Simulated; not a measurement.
## Li2HfF6: settings compared

Input:

```yaml
crystal:
  lattice:
    - [2.54080629, 4.27477553, 0.01982283]
    - [-2.4951741, 4.24842927, 0.06042996]
    - [-0.03791364, 0.04326183, 4.46421944]
  atoms:
    - { symbol: Hf, position: [0.986927, 0.01417, 0.014461] }
    - { symbol: Li, position: [0.340252, 0.328028, 0.507376] }
    - { symbol: Li, position: [0.670142, 0.668184, 0.497841] }
    - { symbol: F, position: [0.022471, 0.314344, 0.240384] }
    - { symbol: F, position: [0.667302, 0.001441, 0.238969] }
    - { symbol: F, position: [0.343916, 0.667517, 0.253011] }
    - { symbol: F, position: [0.681192, 0.332868, 0.719002] }
    - { symbol: F, position: [0.304728, 0.99447, 0.734108] }
    - { symbol: F, position: [0.013688, 0.684524, 0.736049] }
kpoints:
  mp_grid: { grid: [4, 4, 4], shift: [0.5, 0.5, 0.5] }
magnetization:
  spin_polarized: false
scf:
  occupations: { method: fermi_dirac }
hamiltonian:
  pseudopotentials: { kind: paw }
  xc: r2scan
basis:
  ecutwfc: 500
output:
  forces: true
  stress: true
  eigenvalues: true
```

The command:

```bash
dft run input.yaml --threads 1 --pin off --max-ram 2560MiB --backend cpu --events-out ev --progress --plain --runs-dir out
```

Origin of the cell: a known structure type with other elements, at an estimated volume, so it need not be a known compound.

The smearing width isn't typed, so it takes its default of 0.1 eV.

Output of this run (shortened):

```
Pseudopotentials: kind: paw
Pseudopotential: Hf, paw, valence charge 26, recommended cutoff 500 eV (meta_gga), Hf.paw
Pseudopotential: Li, paw, valence charge 3, recommended cutoff 500 eV (meta_gga), Li.paw
Pseudopotential: F, paw, valence charge 7, recommended cutoff 500 eV (meta_gga), F.paw
Functional definition: r2SCAN
  exchange = r2scan_x(k0 = k0, k1 = k1, a1 = a1)
  correlation = r2scan_c
Crystal: 9 atoms, lattice volume = 95.790 Å³
Basis set: ecut = 500 eV, 2409 PW (Γ), exchange–correlation on 160×144×144 points (64 copies of the dense FFT grid, shifted against one another)
Bands: 46, of which v1, the nominal top of the filled ones, is band 37 counted from 1 (36 counted from 0)
Symmetry: 1 space group operations
[… 10 lines left out …]
Initial density: superposition of atomic densities (neutral atoms: chi_scale 0, normalization atom), corrected by the library's trained network
Functional: x = r2scan, c = r2scan; τ floored in thin density (d = 2e-4 eV/Å³)
SCF iter   1: F=—  HF=-21017.305925 eV  Δρ=9.11e-3  dr2=6.95e-2  dr2_τ=2.97e-1  defer=27
SCF iter   2: F=—  HF=-21017.419620 eV  Δρ=4.08e-3  dr2=8.96e-3  dr2_τ=2.53e-3  defer=106
SCF iter   3: F=—  HF=-21017.419733 eV  Δρ=2.26e-3  dr2=2.06e-3  dr2_τ=4.50e-4  defer=106
SCF iter   4: F=—  HF=-21017.419654 eV  Δρ=4.67e-4  dr2=2.10e-4  dr2_τ=4.03e-5  defer=106
SCF iter   5: F=—  HF=-21017.419586 eV  Δρ=1.52e-4  dr2=1.48e-5  dr2_τ=2.57e-6  defer=106
SCF iter   6: F=—  HF=-21017.419582 eV  Δρ=3.89e-5  dr2=1.23e-6  dr2_τ=1.65e-7  defer=106
SCF iter   7: F=-21017.419582 eV  HF=-21017.419582 eV  Δρ=1.16e-5  dr2=9.45e-8  dr2_τ=9.87e-9
SCF 1 converged in 7 iterations: F = -21017.419582 eV  dr2 = 9.45e-8
SCF converged after 7 iterations
Free energy (F): -21017.419582 eV
Harris-Foulkes:  -21017.419582 eV  (|F-HF|=4.92e-8)
Internal energy: -21017.419582 eV  (E = F + TS)
E sigma→0 (E₀):  -21017.419582 eV
Fermi energy:    7.316808 eV
--- Per-component energies (eV) ---
  E_band       = -656.376385
  E_kinetic    = 1719.088716
  E_local      = -10786.501236  (includes V_loc(G=0)·N_el)
  E_nonlocal   = -874.891182
  E_hartree    = 4634.886748
  E_xc         = -782.061483
  E_vxc        = -1023.664137  (∫ρ·V_xc dr)
  E_paw        = -8215.563395  (= ΣΔE_a)
  E_vpaw       = 972.063635  (= ΣTr[D̂ρ^β])
  E_aug_tail   = 0.006039  (compensation charges beyond the density's cutoff)
  E_vtau       = 67.741237  (kinetic-family band-sum trace: ∫τ·v_τ [+ j·A + Jᵃ·Aᵃ] dr)
  E_ewald      = -6712.516962
  E_core_change = 0.133173  (= ΣΔE_core)
  E_smearing   = -0.000000  (= −TS)
  Σ components = -21017.419582   (vs F -21017.419582, Δ=0.00e0)
--- Forces (eV/Å), atoms counted from 1 ---
  atom   1  Hf     1.917128    -0.226539    -1.947492
  atom   2  Li    -0.201980     0.095828     0.062512
[… 2 lines left out …]
  atom   5  F     -0.822763    -1.601346     1.226395
  atom   6  F     -0.323197    -0.193007    -0.306757
  atom   7  F      0.171986    -0.208294     0.374689
  atom   8  F      0.450932     1.253545    -0.553028
  atom   9  F      0.006905    -0.791209    -0.181074
  max |Σ_I F_I| component: 1.89e-4 eV/Å
--- Stress (GPa, compression-positive) ---
        1.288474       0.308960      -4.131412
        0.308957      11.478074      -1.477796
       -4.131412      -1.477798       7.831629
  P = ⅓ Tr σ = 6.8661 GPa (68.661 kbar)
```

The same input was run again with these changes:

1. `basis.ecutwfc` 500 → "550 eV"; `basis.ecutrho_ratio` default → 9
2. `magnetization` { spin_polarized: false } → { spin_polarized: true } (starts: ferro); typed moments: Hf1 3, Li2 3, Li3 3, F4 2, F5 2, F6 2, F7 3, F8 3, F9 2
3. `basis.xc_grid` default → 3; `accuracy` default → high
4. `scf.mixing.preconditioner` default → none; `scf.occupations.width` default → 0.05

```csv
run,end,SCF iterations,P (GPa),max force component (eV/Å),moment (μB),ΔE(σ→0) (meV/atom)
base,converged,7,6.87,1.947,–,0
1,converged,7,6.85,1.945,–,-1.86
2,converged,16,6.87,1.947,0.00,0.00
3,converged,10,6.87,1.947,–,-0.01
4,converged,7,6.87,1.948,–,0.00
```

Energies are compared only where functional, datasets, charge and starting cell are the same.

Caveats of the base run: no spin-orbit coupling, though heavy elements are present.

Run 2: a starting moment was lost; typed moments were cut to what the open shells hold.

The base run ran for 17 s on 1 thread of Intel(R) Xeon(R) 6975P-C (Granite Rapids), on a shared host, peak memory 0.72 GiB, from the program's own first density.
